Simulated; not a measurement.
A crystal relaxed with r2SCAN has space group Pm-3m (No. 221) and a = 3.771 Å.

```
atom  site       x       y       z
  Xx    1a  0.0000  0.0000  0.0000
  Cl    1b  0.5000  0.5000  0.5000
```

r2SCAN gives an indirect gap of 5.80 eV, from M to Γ; the least direct gap is 6.02 eV at Γ. With HSE06 the valence top lies at M and the conduction bottom at Γ, 6.37 eV higher; the smallest vertical gap, at Γ, is 6.59 eV. Meshes: r2SCAN 8×8×8, HSE06 6×6×6. r2SCAN's ε∞ is 2.5 in all directions.

Question: Which element is Xx?
A. K
B. H
C. Na
D. Rb

Answer: A. Xx is K: KCl (CsCl type). Around K lie 8 Cl at 3.27 Å; around Cl lie 8 K at 3.27 Å.

All values are calculated for a non-magnetic cell, which may be hypothetical.

The meshes of the hybrids are coarse, so their gaps aren't converged to the digits shown.

Run times: 8 timed runs behind this (inputs of 2 atoms) took 4.9 s to 3.2 min of wall time each (median 20 s), on 2 threads of Intel Xeon at 2.5 GHz (Skylake/Cascade Lake). The hosts were shared, so the times are rough. The program was a development build.
